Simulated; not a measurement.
**TiSi: further runs on a relaxed guess**

The task, for TiSi: compute bands, density of states and charges.

Program: an electronic-structure code. Level of theory: DFT PBE, scalar-relativistic, plane waves, PAW. These are calculated values, not measurements.

1 further run of the same task is left out (it didn't finish).

**1. The system as given**

Symmetry: P-6m2, No. 187, hexagonal system. Conventional cell: a = 4.242 Å, b = 4.242 Å, c = 23.800 Å, α = 90.00°, β = 90.00°, γ = 120.00°. Ti (site symmetry -6m2) has 3 Si at 2.45 Å as nearest neighbours. Si (site symmetry -6m2) is surrounded by 3 Ti at 2.45 Å.

Coordinates:

```xyz
2
Lattice="4.2420 0.0000 0.0000 -2.1210 3.6737 0.0000 0.0000 0.0000 23.8000" Properties=species:S:1:pos:R:3 pbc="T T F"
Ti    0.0000    0.0000    7.0000
Si    0.0000    2.4491    7.0000
```

The cell was relaxed beforehand at this level, from a generated guess; it needn't be the stable form of this composition. At a tolerance of 0.02 Å it has layer group p-6m2 (No. 78); it has 7.79 Å²/atom, an uncorrected energy of +1.40 eV/atom over the elements.

Only a and b are periodic; c spans vacuum, so the box's volume, pressure and space group aren't properties of the sheet.

**2. Bands, states and charges**

input.yaml reads:

```yaml
crystal:
  lattice:
    - [4.2420211549, 2.7e-09, 0.0]
    - [-2.1210105798, 3.6736980822, 0.0]
    - [0.0, 0.0, 23.8]
  atoms:
    - { symbol: Ti, position: [0.0, 0.0, 0.2941176471] }
    - { symbol: Si, position: [0.3333333333, 0.6666666667, 0.2941176471] }
  periodic: [true, true, false]
basis:
  ecutwfc: 420
kpoints:
  mp_grid: { grid: [12, 12, 1] }
  band_path:
    path:
      - [0.0, 0.0, 0.0]
      - [0.5, 0.0, 0.0]
      - [0.33333333, 0.33333333, 0.0]
      - [0.0, 0.0, 0.0]
    npoints: 14
hamiltonian:
  xc: pbe
scf:
  occupations: { method: gaussian, width: 0.02 }
  n_extra_bands: 6
output:
  forces: true
  stress: true
  eigenvalues: true
  populations: true
  dos: { projected: true, de: 0.02, nscf_kmesh: { grid: [18, 18, 1] } }
  bader: true
  write_density: true
  write_potential: true
  elf: true
  volumetric_format: npy
```

Started as:

```sh
dft run input.yaml --threads 1 --pin off --max-ram 2048MiB --backend cpu --events-out ev --progress --plain --runs-dir out
```

The log of the run:

```text
Warning: RAYON_NUM_THREADS=1 ignored (pool sized by the plan → 1); use --threads N
scf.n_extra_bands = 6 over 8 filled bands (N_el = 16.0): the run solves 14 bands
Engine: dft, aarch64-unknown-linux-gnu
Pseudopotentials: kind: paw
Pseudopotential: Ti, paw, valence charge 12, recommended cutoff 420 eV (normal), Ti.paw
Pseudopotential: Si, paw, valence charge 4, recommended cutoff 420 eV (normal), Si.paw
Functional definition: PBE
  parameter kappa = 0.804
  parameter beta = 0.06672455060314922
  exchange = pbe_x(kappa = kappa, mu = beta*pi^2/3)
  correlation = pbe_c(beta = beta)
Crystal: 2 atoms, lattice volume = 370.897 Å³
Basis set: ecut = 420 eV, 7249 PW (Γ), exchange–correlation on 60×60×320 points (8 copies of the dense FFT grid, shifted against one another)
Bands: 14, of which v1, the nominal top of the filled ones, is band 8 counted from 1 (7 counted from 0)
Symmetry: 12 space group operations
Space group: P-6m2 (ITA 187), of the structure as read, at distance tolerance 7.2e-5 Å
k-points: 19 of 144 (time reversal used)
Non-local potential: Ti, projectors of the file, l = 0: 3, l = 1: 2, l = 2: 3, l = 3: 1
Non-local potential: Si, projectors of the file, l = 0: 2, l = 1: 2, l = 2: 2
PAW form: soft (Blöchl's): semilocal exchange-correlation on the pseudo side does not see the compensation charge
PAW one-centre angular grid: Ti, 590 points (default); XC on 64 Gauss nodes
PAW one-centre angular grid: Si, 110 points (default); XC on 64 Gauss nodes
Initial density: superposition of atomic densities (neutral atoms: chi_scale 0, normalization atom), corrected by the library's trained network
Initial wavefunctions: pseudopotential atomic-orbital guess
Functional: x = pbe(κ = 0.804, μ = 0.2195149727645171), c = pbe(β = 0.06672455060314922)
SCF iter   1: F=—  HF=-3132.695962 eV  |F-HF|=—  |Δ(HF+E_count)|=         —  Δρ=4.50e-3  dr2=1.02e-1  ethr=1.77e-3  ⟨swp⟩=10.3  Hψ=2264  notcnv=0
preconditioner: auto → none  [insulator: Δε(μ)=0.519 eV  Ē_g=4.416 eV  σ=0.020 eV  W_gap=1.00  n_scr=12 (ndim 8)  ℏωp=5.5 eV  f_vac=0.779  D(μ)=0.00/eV (n_scr^D=0)  ε∞_Penn≈2.5]
SCF iter   2: F=—  HF=-3132.745810 eV  |F-HF|=—  |Δ(HF+E_count)|=   4.98e-2  Δρ=9.90e-3  dr2=5.70e-1  ethr=6.36e-4  ⟨swp⟩=4.5  Hψ=799  notcnv=0  defer=25  recentre
SCF iter   3: F=—  HF=-3132.682725 eV  |F-HF|=—  |Δ(HF+E_count)|=   6.31e-2  Δρ=2.55e-3  dr2=3.22e-2  ethr=6.36e-4  ⟨swp⟩=3.9  Hψ=561  notcnv=0  defer=25
SCF iter   4: F=—  HF=-3132.678285 eV  |F-HF|=—  |Δ(HF+E_count)|=   4.44e-3  Δρ=7.45e-4  dr2=1.38e-3  ethr=2.01e-4  ⟨swp⟩=2.1  Hψ=487  notcnv=0  defer=25
SCF iter   5: F=—  HF=-3132.678531 eV  |F-HF|=—  |Δ(HF+E_count)|=   2.46e-4  Δρ=1.02e-4  dr2=2.01e-5  ethr=8.59e-6  ⟨swp⟩=3.2  Hψ=553  notcnv=0  defer=25
SCF iter   6: F=—  HF=-3132.678566 eV  |F-HF|=—  |Δ(HF+E_count)|=   3.47e-5  Δρ=5.61e-5  dr2=2.03e-5  ethr=1.26e-7  ⟨swp⟩=3.3  Hψ=457  notcnv=0  defer=25
SCF iter   7: F=-3132.678571 eV  HF=-3132.678571 eV  |F-HF|=8.88e-8  |Δ(HF+E_count)|=   5.22e-6  Δρ=6.73e-6  dr2=8.92e-8  ethr=6.25e-10  ⟨swp⟩=21.1  Hψ=2595  notcnv=0
SCF 1 converged in 7 iterations: F = -3132.678571 eV  dr2 = 8.92e-8
NSCF: frozen V_eff on 43 k-points
NSCF: frozen V_eff on 37 k-points
SCF converged after 7 iterations
Free energy (F): -3132.678571 eV
Harris-Foulkes:  -3132.678571 eV  (|F-HF|=8.88e-8)
Internal energy: -3132.678571 eV  (E = F + TS)
E sigma→0 (E₀):  -3132.678571 eV
Fermi energy:    -4.308244 eV
--- Per-component energies (eV) ---
  E_band       = -404.746948
  E_kinetic    = 308.028396
  E_local      = -9175.412210  (includes V_loc(G=0)·N_el)
  E_nonlocal   = 36.866033
  E_hartree    = 4381.754980
  E_xc         = -149.399542
  E_vxc        = -164.085040  (∫ρ·V_xc dr)
  E_paw        = -1560.655169  (= ΣΔE_a)
  E_vpaw       = -173.652700  (= ΣTr[D̂ρ^β])
  E_aug_tail   = 0.000127  (compensation charges beyond the density's cutoff)
  E_ewald      = 3026.138814
  E_smearing   = -0.000000  (= −TS)
  E_closure    = 0.000000  (closes the sum)
  Σ components = -3132.678571   (vs F -3132.678571, Δ=0.00e0)
--- Forces (eV/Å), atoms counted from 1 ---
  atom   1  Ti    -0.00000000    -0.00000000     0.00000000
  atom   2  Si    -0.00000000    -0.00000000     0.00000000
  max |Σ_I F_I| component: 1.85e-16 eV/Å
--- 2D stress c σ (N/m, compression-positive) ---
       -0.011207       0.000000       0.000000
        0.000000      -0.011207       0.000000
        0.000000       0.000000       0.000000
  P = ½ c Tr σ = -0.0112 N/m
--- Band table (eV; the first three rows and the last of 19) ---
  k-point 0: bands = ["-61.6857", "-38.3750", "-37.7347", "-37.7347", "-11.4373", "-5.5655", "-5.5655", "-4.9599", "-3.9876", "-3.6402", "-3.6402", "-0.5855 (-0.5892°)", "-0.1987", "0.5817"]
  k-point 1: bands = ["-61.6857", "-38.3749", "-37.7355", "-37.7349", "-11.3799", "-5.6290", "-5.5164", "-4.9855", "-3.9691", "-3.6513", "-3.5545", "-0.5304 (-0.5337°)", "-0.1250", "0.2069"]
  k-point 2: bands = ["-61.6856", "-38.3748", "-37.7376", "-37.7354", "-11.2155", "-5.7953", "-5.3730", "-5.0442", "-3.9184", "-3.6813", "-3.3190", "-0.8541 (-0.8541°)", "-0.2413", "-0.1022"]
  k-point 18: bands = ["-61.6851", "-38.3740", "-37.7441", "-37.7412", "-10.2286", "-5.8525", "-5.1851", "-5.0982", "-4.1085", "-3.9738", "-3.5959", "-2.5022", "-1.1451", "-0.2370"]
  ° read free of the cell's end (the report's vacuum.weakly_bound_levels)
--- Löwdin populations: 2 sites ---
  site symbol       q [e]
     0     Ti     11.0815
     1     Si      4.8615
  spilling = 0.003565 (of n_electrons = 16.000000)
--- Bader charges: 2 sites ---
  site symbol  charge [e]  shift [e]
     0     Ti      1.2151     0.0016
     1     Si     -1.2151     0.0016
  estimated error of the sums over rays = 5.9e-4 e
```

It took 82 s on 1 thread of Arm Neoverse V1, shared host; peak memory 0.5 GiB.

Site by site:

```tsv
atom	Löwdin electrons	Bader charge (e)	Bader volume (Å³)
Ti1	11.08	+1.22	19.1
Si2	4.86	-1.22	48.4
```

bands.tsv at the labelled points (eV, zero at the valence-band top; the bands nearest the gap):

```tsv
point	band 5	band 6	band 7	band 8	band 9	band 10	band 11	band 12
Γ	-6.93	-1.06	-1.06	-0.45	0.52	0.87	0.87	3.92
M	-5.87	-1.92	-0.68	0.00	0.71	0.75	1.07	2.42
K	-5.72	-1.34	-0.68	-0.59	0.40	0.53	0.91	2.01
Γ	-6.93	-1.06	-1.06	-0.45	0.52	0.87	0.87	3.92
```

Highest filled and lowest empty level along the path:

```
distance (1/Å)  highest filled (eV)  lowest empty (eV)
          0.00                -0.45               0.52
          0.24                -0.52               0.57
          0.49                -0.53               0.69
          0.73                -0.08               0.72
          0.93                -0.01               0.69
          1.07                -0.11               0.58
          1.21                -0.42               0.45
          1.35                -0.59               0.40
          1.63                -0.28               0.55
          1.91                -0.59               0.66
          2.20                -0.48               0.54
```

States per cell in windows of 1 eV, from dos.tsv and pdos.tsv (zero at the valence-band top):

```csv
from,to,total,Ti 4s,Ti 3d,Si 3s,Si 3p
-6,-5,0.86,0.05,0.09,0.70,0.00
-5,-4,0.00,0.00,0.00,0.00,0.00
-4,-3,0.00,0.00,0.00,0.00,0.00
-3,-2,0.00,0.00,0.00,0.00,0.00
-2,-1,2.06,0.22,0.64,0.05,1.10
-1,0,3.90,0.01,1.78,0.00,2.05
0,1,4.51,0.18,4.19,0.01,0.06
1,2,1.59,0.13,0.99,0.03,0.31
2,3,2.65,0.02,1.28,0.09,0.93
3,4,0.96,0.03,0.36,0.05,0.37
```

The solved bands begin to run out at 4.3 eV, so nothing above is shown.

A further 9 or so states lie below the table's range.

Density in a lattice plane of the grid's cell (edges 4.24 and 4.24 Å, at 0.294 of the third edge), which holds Ti and Si.

Ten even steps from '0' (0.04 e/Å³) to '9' (10.23 e/Å³):
```
975210000000000000013589
642100000000000000013577
310000000000000000012344
000000000000000000001111
000000000000000000000000
000000000000000000000000
000000000000000000000000
000000000000000000000000
000000000000000000000000
000000000000000000000000
000000000000000000000000
000000000000000000000000
000000000000000000000000
000000000000000000000000
000000000000000000000000
011110000000000000000000
344321000000000000000001
676531000000000000000124
998531000000000000001258
997420000000000000002479
```
Columns run along the first of these edges and rows up along the second, over one cell in 24 and 20 even steps from the bottom left corner. Atoms in the plane (fractional): Ti at (0.00, 1.00), Si at (0.33, 0.67).

ELF in the same plane.

Values, 12 rows by 12 columns:
```
0.38 0.52 0.31 0.59 0.82 0.79 0.79 0.83 0.59 0.31 0.52 0.41
0.50 0.31 0.61 0.84 0.70 0.54 0.72 0.85 0.61 0.30 0.51 0.64
0.21 0.59 0.84 0.66 0.39 0.36 0.68 0.85 0.59 0.20 0.22 0.24
0.54 0.82 0.70 0.39 0.51 0.37 0.72 0.83 0.54 0.13 0.06 0.14
0.76 0.79 0.54 0.36 0.37 0.52 0.79 0.76 0.43 0.12 0.12 0.43
0.77 0.79 0.72 0.68 0.72 0.79 0.77 0.61 0.27 0.12 0.27 0.61
0.76 0.83 0.85 0.85 0.83 0.76 0.61 0.33 0.14 0.14 0.33 0.61
0.54 0.59 0.61 0.59 0.54 0.43 0.27 0.14 0.10 0.13 0.25 0.43
0.21 0.31 0.30 0.20 0.13 0.12 0.12 0.14 0.13 0.11 0.11 0.13
0.50 0.52 0.51 0.22 0.06 0.12 0.27 0.33 0.25 0.11 0.06 0.23
0.38 0.41 0.64 0.24 0.14 0.43 0.61 0.61 0.43 0.13 0.23 0.64
0.00 0.38 0.50 0.21 0.54 0.76 0.77 0.76 0.54 0.21 0.50 0.38
```
Columns run along the first of these edges and rows up along the second, over one cell in 12 and 12 even steps from the bottom left corner. Atoms in the plane (fractional): Ti at (0.00, 1.00), Si at (0.33, 0.67).

Both are smooth fields of the valence electrons: close to the nuclei they are not physical.

Maxima of ELF outside the ion cores: 0.87 on the Si–Ti line, 1.0 Å from Si.

**3. Changed: starting moments, occupations.method fermi_dirac, occupations.width 0.001, spin_polarized true**

input.yaml reads:

```yaml
crystal:
  lattice:
    - [4.2420211549, 2.7e-09, 0.0]
    - [-2.1210105798, 3.6736980822, 0.0]
    - [0.0, 0.0, 23.8]
  atoms:
    - { symbol: Ti, position: [0.0, 0.0, 0.2941176471], spin: 0.2 }
    - { symbol: Si, position: [0.3333333333, 0.6666666667, 0.2941176471], spin: 0.2 }
  periodic: [true, true, false]
basis:
  ecutwfc: 420
kpoints:
  mp_grid: { grid: [12, 12, 1] }
hamiltonian:
  xc: pbe
scf:
  occupations: { method: fermi_dirac, width: 0.001 }
output:
  forces: true
  eigenvalues: true
  stress: true
magnetization:
  spin_polarized: true
```

Started as:

```sh
dft run input.yaml --threads 1 --pin off --max-ram 2048MiB --backend cpu --events-out ev --progress --plain --runs-dir out
```

The log of the run, shortened:

```text
Warning: RAYON_NUM_THREADS=1 ignored (pool sized by the plan → 1); use --threads N
[...]
Pseudopotentials: kind: paw
Pseudopotential: Ti, paw, valence charge 12, recommended cutoff 420 eV (normal), Ti.paw
Pseudopotential: Si, paw, valence charge 4, recommended cutoff 420 eV (normal), Si.paw
Functional definition: PBE
[...]
Crystal: 2 atoms, lattice volume = 370.897 Å³
Basis set: ecut = 420 eV, 7249 PW (Γ), exchange–correlation on 60×60×320 points (8 copies of the dense FFT grid, shifted against one another)
Bands: 13, of which v1, the nominal top of the filled ones, is band 8 counted from 1 (7 counted from 0)
Symmetry: 12 space group operations
Space group: P-6m2 (ITA 187), of the structure as read, at distance tolerance 7.2e-5 Å
Magnetic group: BNS 187.209 (UNI 1439), of the structure as read, at distance tolerance 7.2e-5 Å
k-points: 19 of 144 (time reversal used)
[...]
Starting moments: Σ|m| = 0.4 μB on 2 of 2 sites
[...]
WARN: the starting moments were not kept: the SCF closed with an absolute magnetisation of 4.2e-7 μB, where they sum to 0.4 μB in size (2 sites). That is at most 0.1 of that sum. Measured as dr2_m measures the in/out step, that magnetisation stands 1.8e-14 eV from none, at or under the [...]
SCF converged after 11 iterations
Magnetization: 0.0000 μB (8.0000 up, 8.0000 down)
Absolute magnetization: 0.0000 μB (∫|ρ↑−ρ↓|, with the PAW one-centre terms)
Spin contamination: 0.0000 ħ² per cell (⟨S²⟩ above its minimum at these occupations)
Per-site moments (μB) at R_I (Å): [(-5.224921944434057e-8, 1.0102669729741054), (-2.5088745333099216e-8, 1.0102669729741054)]
Free energy (F): -3132.678571 eV
[...]
E sigma→0 (E₀):  -3132.678571 eV
Fermi energy:    -4.308318 eV
[...]
--- Forces (eV/Å), atoms counted from 1 ---
  atom   1  Ti    -0.00000000    -0.00000000     0.00000000
  atom   2  Si    -0.00000000    -0.00000000     0.00000000
[...]
--- 2D stress c σ (N/m, compression-positive) ---
       -0.011287       0.000000       0.000000
        0.000000      -0.011287       0.000000
        0.000000       0.000000       0.000000
  P = ½ c Tr σ = -0.0113 N/m
--- Band table (eV; the first three rows and the last of 38) ---
  k-point 0 ↑: bands = ["-61.6857", "-38.3748", "-37.7348", "-37.7348", "-11.4374", "-5.5657", "-5.5657", "-4.9599", "-3.9875", "-3.6402", "-3.6402", "-0.5845", "-0.1966"]
[...]
```

Wall time 27 s (1 thread of Arm Neoverse V1, shared host); peak memory 0.6 GiB.

```tsv
run	ending	energy change	gap (eV)	force (eV/Å)	cycles	time
step 2	converged	0	0.40	0.00	7	82 s
variant	converged	0.0 meV/atom (σ→0)	0.40	0.00	11	27 s
```

With the changed spin polarisation and smearing the energy stays within 0.5 meV/atom: no moment survives, so both runs end on the same non-magnetic state.

**4. What came out**

| quantity | value |
| --- | --- |
| gap | 0.40 eV, indirect on the path |
| Bader charges | Ti +1.22, Si -1.22 e |

**Reading.** It has a gap of 0.40 eV, with the valence top at M and the conduction bottom at K on the path. Of the projected weight, the top eV of the valence band is Si 3p (53 %) and Ti 3d (46 %), and the lowest eV of the conduction band Ti 3d (92 %). The charge transfer is moderate (1.2 e by Bader), and the ELF peak of 0.87 on the Si–Ti line shows directed, polar covalent bonding.
